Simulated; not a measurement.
# ThAs2: finding the volume of zero pressure

The cell of ThAs2 is brought to zero pressure in steps from a wide start, first on a coarse mesh.

Program: an electronic-structure code. Level of theory: DFT PBE, scalar-relativistic, plane waves, PAW. These are calculated values, not measurements.

### 1 Starting point

The structure is tetragonal, space group P4/nmm (No. 129). The conventional cell has a = 4.401 Å, b = 4.401 Å, c = 7.760 Å, α = 90.00°, β = 90.00°, γ = 90.00°. Around Th (site symmetry 4mm) lie 9 As at 2.72 to 3.44 Å. As (site symmetry 4mm) has 5 Th at 3.31 to 3.44 Å as nearest neighbours. Around As (site symmetry -4m2) lie 4 Th at 2.72 Å.

Structure file:

```
Th As
1.0
     4.40137    0.00000    0.00000
     0.00000    4.40137    0.00000
     0.00000    0.00000    7.75969
Th As
2 4
Cartesian
  2.2007 0.0000 1.5969
  0.0000 2.2007 6.1627
  2.2007 0.0000 5.0415
  0.0000 2.2007 2.7182
  0.0000 0.0000 0.0000
  2.2007 2.2007 0.0000
```

### 2 Coarse mesh, 25.05 Å³/atom

Contents of input.yaml:

```yaml
crystal:
  lattice:
    - [4.4013698139, 0.0, 0.0]
    - [0.0, 4.4013698139, 0.0]
    - [0.0, 0.0, 7.7596899444]
  atoms:
    - { symbol: Th, position: [0.5, 0.0, 0.2058] }
    - { symbol: Th, position: [0.0, 0.5, 0.7942] }
    - { symbol: As, position: [0.5, 0.0, 0.6497] }
    - { symbol: As, position: [0.0, 0.5, 0.3503] }
    - { symbol: As, position: [0.0, 0.0, 0.0] }
    - { symbol: As, position: [0.5, 0.5, 0.0] }
basis:
  ecutwfc: 420
kpoints:
  mp_grid: { grid: [4, 4, 4] }
hamiltonian:
  xc: pbe
scf:
  occupations: { method: gaussian, width: 0.1 }
output:
  forces: true
  stress: true
  eigenvalues: true
relax:
  adjacent_minimum: "off"
  f_tol: 0.03
  max_steps: 40
  cell: { stress_tol: 0.3, fix: [volume] }
```

The run is started by

```
$ dft run input.yaml --threads 2 --pin off --max-ram 5632MiB --backend cpu --events-out ev --progress --plain --runs-dir out
```

Output:

```text
Warning: RAYON_NUM_THREADS=2 ignored (pool sized by the plan → 2); use --threads N
Engine: dft, aarch64-unknown-linux-gnu
Pseudopotentials: kind: paw
Pseudopotential: Th, paw, valence charge 12, recommended cutoff 420 eV (normal), Th.paw
Pseudopotential: As, paw, valence charge 15, recommended cutoff 420 eV (normal), As.paw
Functional definition: PBE
  parameter kappa = 0.804
  parameter beta = 0.06672455060314922
  exchange = pbe_x(kappa = kappa, mu = beta*pi^2/3)
  correlation = pbe_c(beta = beta)
Crystal: 6 atoms, lattice volume = 150.321 Å³
Basis set: ecut = 420 eV, 2937 PW (Γ), exchange–correlation on 60×60×108 points (8 copies of the dense FFT grid, shifted against one another)
Bands: 51, of which v1, the nominal top of the filled ones, is band 42 counted from 1 (41 counted from 0)
Symmetry: 16 space group operations
Space group: P4/nmm (ITA 129), of the structure as read, at distance tolerance 5.3e-5 Å
k-points: 18 of 64
Non-local potential: Th, projectors of the file, l = 0: 3, l = 1: 2, l = 2: 2, l = 3: 3
Non-local potential: As, projectors of the file, l = 0: 2, l = 1: 2, l = 2: 3, l = 3: 1
PAW form: soft (Blöchl's): semilocal exchange-correlation on the pseudo side does not see the compensation charge
PAW one-centre angular grid: Th, 590 points (default); XC on 64 Gauss nodes
PAW one-centre angular grid: As, 590 points (default); XC on 64 Gauss nodes
Initial density: superposition of atomic densities (neutral atoms: chi_scale 0, normalization atom), corrected by the library's trained network
Initial wavefunctions: pseudopotential atomic-orbital guess
Functional: x = pbe(κ = 0.804, μ = 0.2195149727645171), c = pbe(β = 0.06672455060314922)
SCF iter   1: F=—  HF=-45893.833178 eV  |F-HF|=—  |Δ(HF+E_count)|=         —  Δρ=7.11e-3  dr2=6.92e-2  ethr=1.77e-3  ⟨swp⟩=6.1  Hψ=3377  notcnv=0
preconditioner: auto → Kerker (q_TF=auto, 2.476 Å⁻¹)  [metal: Δε(μ)=0.012 eV  Ē_g=10.216 eV  σ=0.100 eV  W_gap=0.07  n_scr=38 (ndim 8)  ℏωp=19.2 eV  f_vac=0.000  D(μ)=8.26/eV (n_scr^D=66)]
SCF iter   2: F=—  HF=-45893.844975 eV  |F-HF|=—  |Δ(HF+E_count)|=   1.18e-2  Δρ=4.10e-3  dr2=2.58e-2  ethr=8.23e-5  ⟨swp⟩=1.1  Hψ=1064  notcnv=0  defer=1
SCF iter   3: F=—  HF=-45893.851010 eV  |F-HF|=—  |Δ(HF+E_count)|=   6.04e-3  Δρ=4.81e-4  dr2=1.17e-3  ethr=3.07e-5  ⟨swp⟩=2.7  Hψ=1462  notcnv=0  defer=1
SCF iter   4: F=—  HF=-45893.850694 eV  |F-HF|=—  |Δ(HF+E_count)|=   3.16e-4  Δρ=3.07e-4  dr2=3.78e-4  ethr=1.40e-6  ⟨swp⟩=2.0  Hψ=1579  notcnv=0  defer=1
SCF iter   5: F=—  HF=-45893.850636 eV  |F-HF|=—  |Δ(HF+E_count)|=   5.83e-5  Δρ=1.12e-4  dr2=7.97e-5  ethr=4.49e-7  ⟨swp⟩=2.0  Hψ=1093  notcnv=0  defer=1
SCF iter   6: F=—  HF=-45893.850685 eV  |F-HF|=—  |Δ(HF+E_count)|=   4.92e-5  Δρ=5.10e-5  dr2=5.57e-6  ethr=9.48e-8  ⟨swp⟩=2.2  Hψ=1168  notcnv=0  defer=24
SCF iter   7: F=—  HF=-45893.850687 eV  |F-HF|=—  |Δ(HF+E_count)|=   1.67e-6  Δρ=1.49e-5  dr2=8.47e-7  ethr=6.63e-9  ⟨swp⟩=2.0  Hψ=1472  notcnv=0  defer=26
SCF iter   8: F=—  HF=-45893.850687 eV  |F-HF|=—  |Δ(HF+E_count)|=   1.58e-7  Δρ=7.89e-6  dr2=1.60e-7  ethr=1.01e-9  ⟨swp⟩=2.0  Hψ=1430  notcnv=0  defer=26
SCF iter   9: F=-45893.850687 eV  HF=-45893.850687 eV  |F-HF|=1.37e-8  |Δ(HF+E_count)|=   1.59e-8  Δρ=3.36e-6  dr2=2.52e-8  ethr=1.19e-10  ⟨swp⟩=11.9  Hψ=3984  notcnv=0
SCF 1 converged in 9 iterations: F = -45893.850687 eV  dr2 = 2.52e-8
relax step   1: F+E_penalty+E_count = -45893.85068714 eV  Δ(F+E_penalty+E_count) = +0.000e0 eV  max|allowed force component| = 5.141e0 eV/Å  Δτ_max = 0.0000 Å  P = +9.004 GPa  Ω = 150.321 Å³  fix = [volume]  reactions: volume +9.004 GPa  (9 SCF iters, dr2 threshold 1.00e-7 eV, accepted)
Initial density: handed on by an earlier stage of this run
Initial wavefunctions: those handed on with the density
SCF iter   1: F=—  HF=-45896.458105 eV  |F-HF|=—  |Δ(HF+E_count)|=         —  Δρ=2.37e-2  dr2=5.83e0  ethr=3.10e-3  ⟨swp⟩=11.9  Hψ=3677  notcnv=0
preconditioner: auto → Resta (q_TF=auto, 2.476 Å⁻¹)  ε∞=4.5  [insulator: Δε(μ)=0.123 eV  Ē_g=10.203 eV  σ=0.100 eV  W_gap=0.61  n_scr=38 (ndim 8)  ℏωp=19.2 eV  f_vac=0.000  D(μ)=1.69/eV (n_scr^D=2)  ε∞_Penn≈4.5]
SCF iter   2: F=—  HF=-45895.719494 eV  |F-HF|=—  |Δ(HF+E_count)|=   7.39e-1  Δρ=7.68e-3  dr2=3.40e-1  ethr=3.10e-3  ⟨swp⟩=3.8  Hψ=1547  notcnv=0  defer=43
SCF iter   3: F=—  HF=-45895.669544 eV  |F-HF|=—  |Δ(HF+E_count)|=   5.00e-2  Δρ=3.62e-3  dr2=2.94e-2  ethr=4.05e-4  ⟨swp⟩=2.8  Hψ=1625  notcnv=0  defer=43
SCF iter   4: F=—  HF=-45895.667173 eV  |F-HF|=—  |Δ(HF+E_count)|=   2.37e-3  Δρ=1.32e-3  dr2=7.48e-3  ethr=3.50e-5  ⟨swp⟩=2.0  Hψ=1130  notcnv=0  defer=43
SCF iter   5: F=—  HF=-45895.666572 eV  |F-HF|=—  |Δ(HF+E_count)|=   6.00e-4  Δρ=4.05e-4  dr2=3.13e-4  ethr=8.90e-6  ⟨swp⟩=2.0  Hψ=972  notcnv=0  defer=43
SCF iter   6: F=—  HF=-45895.666670 eV  |F-HF|=—  |Δ(HF+E_count)|=   9.73e-5  Δρ=1.11e-4  dr2=1.78e-5  ethr=3.73e-7  ⟨swp⟩=2.0  Hψ=1638  notcnv=0  defer=43
SCF iter   7: F=—  HF=-45895.666676 eV  |F-HF|=—  |Δ(HF+E_count)|=   6.66e-6  Δρ=3.55e-5  dr2=1.12e-5  ethr=2.12e-8  ⟨swp⟩=2.0  Hψ=1534  notcnv=0  defer=43
SCF iter   8: F=—  HF=-45895.666676 eV  |F-HF|=—  |Δ(HF+E_count)|=   9.23e-8  Δρ=1.51e-5  dr2=1.65e-6  ethr=1.33e-8  ⟨swp⟩=2.0  Hψ=1043  notcnv=0  defer=43
SCF iter   9: F=-45895.666676 eV  HF=-45895.666676 eV  |F-HF|=1.76e-8  |Δ(HF+E_count)|=   1.10e-7  Δρ=2.73e-6  dr2=2.98e-8  ethr=7.14e-10  ⟨swp⟩=14.2  Hψ=4041  notcnv=0
SCF 2 converged in 9 iterations: F = -45895.666676 eV  dr2 = 2.98e-8
relax step   2: F+E_penalty+E_count = -45895.66667613 eV  Δ(F+E_penalty+E_count) = -1.816e0 eV  max|allowed force component| = 4.111e0 eV/Å  Δτ_max = 0.1950 Å  P = +2.725 GPa  Ω = 150.321 Å³  energy of the carried Pulay correction = -1.150e-17 eV  fix = [volume]  reactions: volume +2.725 GPa  (9 SCF iters, dr2 threshold 6.00e-7 eV, accepted)
Basis set: ecut = 420 eV, 2939 PW (Γ), exchange–correlation on 60×60×108 points (8 copies of the dense FFT grid, shifted against one another)
SCF iter   1: F=—  HF=-45897.600301 eV  |F-HF|=—  |Δ(HF+E_count)|=         —  Δρ=1.83e-2  dr2=3.21e0  ethr=3.10e-3  ⟨swp⟩=13.3  Hψ=4124  notcnv=0
preconditioner: auto → Kerker (q_TF=auto, 2.476 Å⁻¹)  [metal: Δε(μ)=0.113 eV  Ē_g=10.158 eV  σ=0.100 eV  W_gap=0.48  n_scr=38 (ndim 8)  ℏωp=19.2 eV  f_vac=0.000  D(μ)=1.73/eV (n_scr^D=2)]
SCF iter   2: F=—  HF=-45897.315748 eV  |F-HF|=—  |Δ(HF+E_count)|=   2.85e-1  Δρ=1.04e-2  dr2=1.35e0  ethr=3.10e-3  ⟨swp⟩=2.3  Hψ=1128  notcnv=0  defer=20
preconditioner: auto → Resta (q_TF=auto, 2.476 Å⁻¹)  ε∞=4.6  [insulator: Δε(μ)=0.175 eV  Ē_g=10.141 eV  σ=0.100 eV  W_gap=0.62  n_scr=38 (ndim 8)  ℏωp=19.2 eV  f_vac=0.000  D(μ)=1.95/eV (n_scr^D=6)  ε∞_Penn≈4.6]
SCF iter   3: F=—  HF=-45897.136018 eV  |F-HF|=—  |Δ(HF+E_count)|=   1.80e-1  Δρ=3.62e-3  dr2=2.31e-2  ethr=1.61e-3  ⟨swp⟩=3.4  Hψ=1286  notcnv=0  defer=58
SCF iter   4: F=—  HF=-45897.120975 eV  |F-HF|=—  |Δ(HF+E_count)|=   1.50e-2  Δρ=1.68e-3  dr2=5.02e-3  ethr=2.75e-5  ⟨swp⟩=2.2  Hψ=1776  notcnv=0  defer=59
SCF iter   5: F=—  HF=-45897.120299 eV  |F-HF|=—  |Δ(HF+E_count)|=   6.77e-4  Δρ=4.07e-4  dr2=1.85e-3  ethr=5.98e-6  ⟨swp⟩=2.0  Hψ=1111  notcnv=0  defer=59
SCF iter   6: F=—  HF=-45897.120052 eV  |F-HF|=—  |Δ(HF+E_count)|=   2.47e-4  Δρ=1.06e-4  dr2=5.00e-5  ethr=2.20e-6  ⟨swp⟩=2.0  Hψ=989  notcnv=0  defer=59
SCF iter   7: F=—  HF=-45897.120111 eV  |F-HF|=—  |Δ(HF+E_count)|=   5.94e-5  Δρ=6.08e-5  dr2=2.11e-5  ethr=5.96e-8  ⟨swp⟩=2.0  Hψ=1590  notcnv=0  defer=59
SCF iter   8: F=—  HF=-45897.120109 eV  |F-HF|=—  |Δ(HF+E_count)|=   2.34e-6  Δρ=2.56e-5  dr2=3.55e-6  ethr=2.51e-8  ⟨swp⟩=2.2  Hψ=1228  notcnv=0  defer=59
SCF iter   9: F=-45897.120109 eV  HF=-45897.120109 eV  |F-HF|=1.77e-8  |Δ(HF+E_count)|=   6.16e-8  Δρ=4.59e-6  dr2=4.64e-8  ethr=7.14e-10  ⟨swp⟩=14.2  Hψ=4544  notcnv=0
SCF 3 converged in 9 iterations: F = -45897.120109 eV  dr2 = 4.64e-8
relax step   3: F+E_penalty+E_count = -45897.12010889 eV  Δ(F+E_penalty+E_count) = -1.453e0 eV  max|allowed force component| = 2.326e0 eV/Å  Δτ_max = 0.1935 Å  P = -1.396 GPa  Ω = 150.321 Å³  fix = [volume]  reactions: volume -1.396 GPa  (9 SCF iters, dr2 threshold 6.00e-7 eV, accepted)
[... 14 lines left out ...]
relax step   4: F+E_penalty+E_count = -45897.95603805 eV  Δ(F+E_penalty+E_count) = -8.359e-1 eV  max|allowed force component| = 1.770e-1 eV/Å  Δτ_max = 0.1949 Å  P = -3.458 GPa  Ω = 150.321 Å³  fix = [volume]  reactions: volume -3.458 GPa  (9 SCF iters, dr2 threshold 6.00e-7 eV, accepted)
[... 11 lines left out ...]
relax step   5: F+E_penalty+E_count = -45898.06545362 eV  Δ(F+E_penalty+E_count) = -1.094e-1 eV  max|allowed force component| = 1.543e-1 eV/Å  Δτ_max = 0.0262 Å  P = -3.324 GPa  Ω = 150.321 Å³  energy of the carried Pulay correction = -3.832e-18 eV  fix = [volume]  reactions: volume -3.324 GPa  (7 SCF iters, dr2 threshold 6.00e-7 eV, accepted)
[... 12 lines left out ...]
relax step   6: F+E_penalty+E_count = -45898.13748696 eV  Δ(F+E_penalty+E_count) = -7.203e-2 eV  max|allowed force component| = 1.942e-1 eV/Å  Δτ_max = 0.0714 Å  P = -3.072 GPa  Ω = 150.321 Å³  energy of the carried Pulay correction = +7.664e-18 eV  fix = [volume]  reactions: volume -3.072 GPa  (8 SCF iters, dr2 threshold 6.00e-7 eV, accepted)
[... 12 lines left out ...]
relax step   7: F+E_penalty+E_count = -45898.14387276 eV  Δ(F+E_penalty+E_count) = -6.386e-3 eV  max|allowed force component| = 1.576e-2 eV/Å  Δτ_max = 0.0203 Å  P = -2.977 GPa  Ω = 150.321 Å³  energy of the carried Pulay correction = -1.150e-17 eV  fix = [volume]  reactions: volume -2.977 GPa  (8 SCF iters, dr2 threshold 6.00e-7 eV, accepted)
Basis set: ecut = 420 eV, 2917 PW (Γ), exchange–correlation on 60×60×120 points (8 copies of the dense FFT grid, shifted against one another)
Initial wavefunctions: pseudopotential atomic-orbital guess (no wavefunctions were taken with the density)
iter 1 solved again at ethr=7.97e-8 eV; its pass at ethr=3.10e-3 eV (dr2=6.70e-5 eV) is discarded
SCF iter   1: F=—  HF=-45898.152172 eV  |F-HF|=—  |Δ(HF+E_count)|=         —  Δρ=2.61e-4  dr2=1.33e-5  ethr=7.97e-8  ⟨swp⟩=3.9  Hψ=5972  notcnv=0
preconditioner: auto → Kerker (q_TF=auto, 2.476 Å⁻¹)  [metal: Δε(μ)=0.036 eV  Ē_g=10.191 eV  σ=0.100 eV  W_gap=0.20  n_scr=38 (ndim 8)  ℏωp=19.2 eV  f_vac=0.000  D(μ)=3.25/eV (n_scr^D=16)]
SCF iter   2: F=—  HF=-45898.152261 eV  |F-HF|=—  |Δ(HF+E_count)|=   8.91e-5  Δρ=1.43e-4  dr2=4.43e-6  ethr=1.59e-8  ⟨swp⟩=2.0  Hψ=1629  notcnv=0
SCF iter   3: F=—  HF=-45898.152282 eV  |F-HF|=—  |Δ(HF+E_count)|=   2.11e-5  Δρ=3.90e-5  dr2=3.85e-7  ethr=5.27e-9  ⟨swp⟩=2.0  Hψ=1254  notcnv=0
SCF iter   4: F=—  HF=-45898.152283 eV  |F-HF|=—  |Δ(HF+E_count)|=   1.30e-6  Δρ=3.95e-6  dr2=2.11e-8  ethr=4.59e-10  ⟨swp⟩=2.0  Hψ=1680  notcnv=0
SCF iter   5: F=—  HF=-45898.152283 eV  |F-HF|=—  |Δ(HF+E_count)|=   1.60e-8  Δρ=1.03e-6  dr2=4.71e-9  ethr=2.51e-11  ⟨swp⟩=2.0  Hψ=1500  notcnv=0
SCF iter   6: F=-45898.152283 eV  HF=-45898.152283 eV  |F-HF|=6.40e-10  |Δ(HF+E_count)|=  8.15e-10  Δρ=5.38e-7  dr2=1.37e-9  ethr=2.57e-12  ⟨swp⟩=5.3  Hψ=3405  notcnv=0
SCF 8 converged in 6 iterations: F = -45898.152283 eV  dr2 = 1.37e-9
relax step   8: F+E_penalty+E_count = -45898.15228314 eV  Δ(F+E_penalty+E_count) = -8.410e-3 eV  max|allowed force component| = 1.327e-2 eV/Å  Δτ_max = 0.0000 Å  P = -2.866 GPa  Ω = 150.321 Å³  fix = [volume]  reactions: volume -2.866 GPa  stress off target by 5.79e-2 GPa on what of the cell is left free  SCF on the basis re-selected at this cell (its energy is not comparable with the rows above)  (6 SCF iters)
basis re-selected at this cell: Δ(F+E_penalty+E_count) = -8.410e-3 eV, ΔP = +0.111 GPa vs the last step (what re-selecting the basis moved, of the pressure what is left beyond the Pulay correction that the steps carried, after the strain that the cell walked since its last selection, with what the two solves' SCF thresholds leave and, on support functions, any second-order correction that the steps lacked; it is no measure of the basis error at this ecutwfc). The dense FFT grid was sized anew with the basis: this SCF ran on 30×30×60 points, the steps before it on 30×30×54, so part of this shift can come from that change (see relax.cell in the input reference). This SCF's stress stands 5.79e-2 GPa from its target on what of the cell is left free (relax.cell.stress_tol is 3.00e-1 GPa) and its largest allowed force component is 1.33e-2 eV/Å (relax.f_tol is 3.00e-2 eV/Å): within both
SCF converged after 6 iterations
Free energy (F): -45898.152283 eV
Harris-Foulkes:  -45898.152283 eV  (|F-HF|=6.40e-10)
Internal energy: -45898.136034 eV  (E = F + TS)
E sigma→0 (E₀):  -45898.144159 eV
Entropy (-TS):   -0.016249 eV (-2.708 meV/atom)
Fermi energy:    12.167194 eV
--- Per-component energies (eV) ---
  E_band       = -857.041541
  E_kinetic    = 859.914527
  E_local      = -7631.586685  (includes V_loc(G=0)·N_el)
  E_nonlocal   = -2365.373735
  E_hartree    = 4058.200497
  E_xc         = -1094.293071
  E_vxc        = -671.737243  (∫ρ·V_xc dr)
  E_paw        = -31437.866569  (= ΣΔE_a)
  E_vpaw       = 835.339885  (= ΣTr[D̂ρ^β])
  E_aug_tail   = 0.000032  (compensation charges beyond the density's cutoff)
  E_ewald      = -8287.131031
  E_smearing   = -0.016249  (= −TS)
  E_closure    = -0.000000  (closes the sum)
  Σ components = -45898.152283   (vs F -45898.152283, Δ=0.00e0)
--- Forces (eV/Å), atoms counted from 1 ---
  atom   1  Th     0.00000000     0.00000000     0.01327037
  atom   2  Th    -0.00000000    -0.00000000    -0.01327037
  atom   3  As    -0.00000000    -0.00000000     0.00362810
  atom   4  As     0.00000000     0.00000000    -0.00362810
  atom   5  As    -0.00000000     0.00000000     0.00000000
  atom   6  As     0.00000000    -0.00000000     0.00000000
  max |Σ_I F_I| component: 1.30e-18 eV/Å
--- Stress (GPa, compression-positive) ---
       -2.837227      -0.000000      -0.000000
       -0.000000      -2.837227       0.000000
       -0.000000       0.000000      -2.924008
  P = ⅓ Tr σ = -2.8662 GPa (-28.662 kbar)
--- Band table (eV; the first three rows and the last of 18) ---
  k-point 0: bands = ["-27.0624", "-27.0594", "-23.4122", "-23.3932", "-23.3671", "-23.3454", "-23.2738", "-23.2738", "-23.2616", "-23.2616", "-23.2393", "-23.2151", "-22.1429", "-22.1427", "-22.1281", "-22.1281", "-22.1264", "-22.1264", "-22.1095", "-22.1082", "-22.0956", "-22.0948", "-5.3406", "-5.0356", "-4.8910", "-4.8910", "-4.8571", "-4.8571", "-0.1217", "2.1621", "2.3672", "4.3531", "8.4711", "8.9947", "8.9947", "9.4244", "10.6072", "11.0935", "11.0935", "11.9145", "12.0061", "12.0061", "12.8133", "13.7853", "14.2486", "14.2486", "14.3385", "14.4062", "14.4289", "14.4289", "14.5788"]
  k-point 1: bands = ["-27.0623", "-27.0595", "-23.4122", "-23.3932", "-23.3671", "-23.3454", "-23.2738", "-23.2738", "-23.2616", "-23.2616", "-23.2393", "-23.2151", "-22.1429", "-22.1427", "-22.1281", "-22.1281", "-22.1264", "-22.1264", "-22.1095", "-22.1082", "-22.0956", "-22.0948", "-5.3012", "-5.0831", "-4.8883", "-4.8883", "-4.8599", "-4.8599", "-0.0437", "1.9483", "2.4664", "4.3533", "8.6108", "9.0073", "9.0073", "9.6039", "10.5424", "11.0438", "11.0438", "12.0400", "12.0400", "12.1406", "12.1591", "13.5006", "14.1425", "14.2642", "14.2642", "14.3764", "14.3764", "14.5824", "14.6830"]
  k-point 2: bands = ["-27.0621", "-27.0597", "-23.4122", "-23.3932", "-23.3671", "-23.3454", "-23.2738", "-23.2738", "-23.2616", "-23.2616", "-23.2393", "-23.2151", "-22.1429", "-22.1427", "-22.1281", "-22.1281", "-22.1264", "-22.1264", "-22.1095", "-22.1082", "-22.0956", "-22.0948", "-5.2209", "-5.1713", "-4.8849", "-4.8849", "-4.8633", "-4.8633", "0.0434", "1.7799", "2.5125", "4.3535", "8.6997", "9.0202", "9.0202", "10.0381", "10.4873", "10.9965", "10.9965", "11.3398", "12.0718", "12.0718", "12.4619", "13.1396", "14.2431", "14.2769", "14.2769", "14.3265", "14.3265", "14.5863", "14.7473"]
  k-point 17: bands = ["-27.0359", "-27.0359", "-23.3817", "-23.3817", "-23.3790", "-23.3790", "-23.2749", "-23.2749", "-23.2605", "-23.2605", "-23.2245", "-23.2245", "-22.1429", "-22.1429", "-22.1286", "-22.1286", "-22.1265", "-22.1265", "-22.1067", "-22.1067", "-22.0937", "-22.0937", "-5.2680", "-5.2680", "-5.2486", "-5.2486", "-5.0177", "-5.0177", "2.1267", "2.1267", "2.4221", "2.4221", "7.0994", "7.0994", "9.3554", "9.3554", "10.5923", "10.5923", "11.1607", "11.1607", "11.8070", "11.8070", "14.1853", "14.1853", "14.3075", "14.3075", "14.5751", "14.5751", "14.7187", "14.7187", "14.8535"]
--- Relaxed structure (7 steps of the walk, 7 accepted, 1 SCFs on fresh bases) ---
  F+E_penalty+E_count = -45898.15228314 eV   max|allowed force component| = 1.327e-2 eV/Å   (the final SCF, on the basis selected at the relaxed cell)
  cell:  # Å, volume = 150.3211 Å³
    - [4.132870905528027, 4.982014700795248e-35, -1.4452824820444513e-32]
    - [4.982014700795248e-35, 4.132870905528027, -2.291726762365814e-34]
    - [-2.5480576313582655e-32, -4.040353313889113e-34, 8.800683645269782]
  atoms:
    - { symbol: Th, position: [0.5, 5.697592767221151e-36, 0.28153423358731483] }
    - { symbol: Th, position: [4.578016526618369e-34, 0.5, 0.7184657664126853] }
    - { symbol: As, position: [0.5, 8.4324372954873e-36, 0.6358647324023463] }
    - { symbol: As, position: [2.0722159802352433e-34, 0.5, 0.36413526759765386] }
    - { symbol: As, position: [-7.489485718805634e-34, -1.4813741194774988e-35, 1.8629647666407626e-20] }
    - { symbol: As, position: [0.5, 0.5, 1.8629647666406735e-20] }
```

Wall time 48 s (2 threads of Arm Neoverse V1, shared host); peak memory 0.5 GiB.

The steps of the relaxation:

| step | energy from step 1 (eV/cell) | largest force component (eV/Å) | pressure (GPa) | volume (Å³) |
| --- | --- | --- | --- | --- |
| 1 | 0.0000 | 5.1409 | 9.00 | 150.32 |
| 2 | -1.8160 | 4.1109 | 2.73 | 150.32 |
| 3 | -3.2694 | 2.3260 | -1.40 | 150.32 |
| 4 | -4.1054 | 0.1770 | -3.46 | 150.32 |
| 5 | -4.2148 | 0.1543 | -3.32 | 150.32 |
| 6 | -4.2868 | 0.1942 | -3.07 | 150.32 |
| 7 | -4.2932 | 0.0158 | -2.98 | 150.32 |
| 8 | -4.3016 | 0.0133 | -2.87 | 150.32 |

Step 1 is the start. Step 8 repeats the geometry before it on a plane-wave basis chosen anew for that cell, so its energy need not be comparable with the rows above.

|  | before | after | change |
| --- | --- | --- | --- |
| a (Å) | 4.401 | 4.133 | -6.1 % |
| b (Å) | 4.401 | 4.133 | -6.1 % |
| c (Å) | 7.760 | 8.801 | +13.4 % |
| volume (Å³/atom) | 25.05 | 25.05 | 0.0 % |
| shortest distance (Å) | 2.719 | 2.922 | +7.5 % |
| space group (0.01 Å) | P4/nmm | P4/nmm | same |

Forces and stress were held to the start's 16 operations: a distortion of lower symmetry was not tested.

(Part 1 of 2 ends here.)
